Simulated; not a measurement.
# BP and its competing phases

All numbers below come from DFT PBE, scalar-relativistic, plane waves, PAW. All cells share a 420 eV cutoff and Γ-centred k meshes spaced at most about 0.3 Å⁻¹ (about 0.25 or finer for metals, 2π included). No spin polarisation.

Formation energies are uncorrected and refer to the elements' standard structures at the same level. The references include black phosphorus.

These are static total energies at zero pressure. The reference form of P is held partly by dispersion forces, which this level lacks.

The competitors are the elements and 2 reference phases of this chemical system (from databases or known types: B6P, BP), relaxed at the same level; other known phases may be missing.

The candidate was reached from: 4-connected net, two elements spread over the vertices.

```
B P
1.0
     3.25476    0.00000    0.00000
    -0.03974    3.74740    0.00000
    -0.04788   -0.03570    9.13113
B P
5 5
Direct
  0.74502 0.39545 0.34267
  0.23992 0.61844 0.33701
  0.26169 0.11285 0.86404
  0.76419 0.88022 0.86237
  0.23592 0.82617 0.16022
  0.03089 0.51473 0.99274
  0.46807 0.02323 0.45592
  0.25387 0.30980 0.66485
  0.75448 0.69432 0.66162
  0.74595 0.12479 0.15856
```

Task: Is it stable, and against what?

Result: Not the lowest form: another structure of the same formula lies lower. Its formation energy is 0.239 eV/atom. The lowest competing phase at this composition is this:

```csv
phase,space group,source,share of atoms,ΔE_f (eV/atom)
BP,F-43m (No. 216),Materials Project,1.0000,-0.429
```

The candidate lies 0.67 eV/atom above this phase. The candidate matches no cell in the subsets of the Crystallography Open Database and the Materials Project at hand. The margin is far too high for a likely synthesis. It holds B–B chains (shortest 1.79 Å) and P–P nets (shortest 2.16 Å).
